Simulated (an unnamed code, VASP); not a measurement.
MgSe in VASP and in the unnamed code

```
CELL_PARAMETERS angstrom
0.05902 2.97354 2.97354
2.97354 0.05902 2.97354
3.03257 3.03257 0.00000
ATOMIC_POSITIONS crystal
Mg 0.00366 0.00366 0.99634
Se 0.24634 0.24634 0.25366
```

Change from the starting cell: shear_xy strain +4.0%.

Alike in both runs: task single point; functional HSE06; k mesh 6 × 6 × 6; no spin polarisation.

```csv
,VASP,unnamed code
version,VASP 6.6.1,unnamed code
potentials or method,"VASP PAW PBE potentials, release 64 (Mg, Se)","plane waves, PAW"
plane-wave cutoff (eV),520,420
occupations,"gaussian, width 0.01 eV",fixed
valence electrons in the cell,8,26
```

VASP gave:

* gap on the k mesh at the Fermi level (eV): 3.46
* pressure (GPa): -0.1
* largest component of the traceless stress (GPa): 1.03

Problem. Which values does the unnamed code return?

Solution. gap on the k mesh at the Fermi level (eV): 3.48; pressure (GPa): 0.2; largest component of the traceless stress (GPa): 1.02.

The two sets of potentials don't hold the same shells in valence. The unnamed code warned: «stress_exchange_threshold_loose».

Caveats: the PAW data sets were made with another functional, which shifts forces and pressure a little (VASP).
